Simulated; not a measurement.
The calculation used an electronic-structure code, DFT PBE, scalar-relativistic, plane waves, PAW. All cells share a 420 eV cutoff and Γ-centred k meshes spaced at most about 0.3 Å⁻¹ (about 0.25 or finer for metals, 2π included). Spin is collinear in cells that carry moments; the others ran without spin or lost their moments.

All energies are static (0 K, no zero-point motion).

Two relaxed structures of ReGe2S4:

A. (no moments)

```yaml
crystal:
  lattice:
    - [3.84321, -5.20131, 0.00000]
    - [3.84321, 5.20131, 0.00000]
    - [0.00000, 0.00000, 3.58720]
  atoms:
    - { symbol: Re, position: [0.00000, 0.00000, 0.00000] }
    - { symbol: Ge, position: [0.50000, 0.00000, 0.50000] }
    - { symbol: Ge, position: [0.00000, 0.50000, 0.50000] }
    - { symbol: S, position: [0.23145, 0.76855, 0.00000] }
    - { symbol: S, position: [0.76855, 0.23145, 0.00000] }
    - { symbol: S, position: [0.21209, 0.21209, 0.50000] }
    - { symbol: S, position: [0.78791, 0.78791, 0.50000] }
```

B. (no moments)

```yaml
crystal:
  lattice:
    - [6.11090, 0.00000, 0.00000]
    - [-3.05545, 5.29219, 0.00000]
    - [0.00000, 0.00000, 6.08006]
  atoms:
    - { symbol: Re, position: [0.00000, 0.00000, 0.45619] }
    - { symbol: Ge, position: [0.33333, 0.66667, 0.09429] }
    - { symbol: Ge, position: [0.66667, 0.33333, 0.09429] }
    - { symbol: S, position: [0.34460, 0.00000, 0.32607] }
    - { symbol: S, position: [0.00000, 0.34460, 0.32607] }
    - { symbol: S, position: [0.65540, 0.65540, 0.32607] }
    - { symbol: S, position: [0.00000, 0.00000, 0.80531] }
```

Task: Which is lower in energy, and by how much?

Result: A is lower, by 168 meV/atom. A has space group Cmmm (No. 65), 20.5 Å³/atom and no gap on its mesh; B has space group P31m (No. 157), 28.1 Å³/atom and no gap. Counting S atoms around Ge and Re (those within 1.25 times the shortest such distance or 1.15 times the sum of covalent radii), A has Re 6, Ge 6 and B has Re 4, Ge 3. In A, Re has 6 S at 2.41–2.42 Å; Ge has 6 S at 2.62–2.64 Å; S on a site of symmetry m2m has 1 Re at 2.41 Å and 4 Ge at 2.64 Å; 1 more site not described. In B, Re has 4 S at 2.12–2.25 Å; Ge is surrounded by 3 S at 2.45 Å; S on a site of symmetry m has 1 Re at 2.25 Å and 2 Ge at 2.45 Å; 1 more site not described. Both come from invented guesses. The lowest form computed is the arrangement of A with parallel moments up to 0.9 μB (Amm2), 23 meV/atom below it.

Weakly bound directions are ill-defined at this level, which has no dispersion term (P31m), and this can change margins and order among such cells. These runs have no spin–orbit coupling, which can matter for Re. In Cmmm an odd number of electrons in the primitive cell allows no gap without spin; a larger cell or a magnetic state could open one. Another magnetic order may lie lower. Cells relaxed within their symmetry can be saddle points. Some types were kept out of the candidates beforehand, so the set may lack a known form.
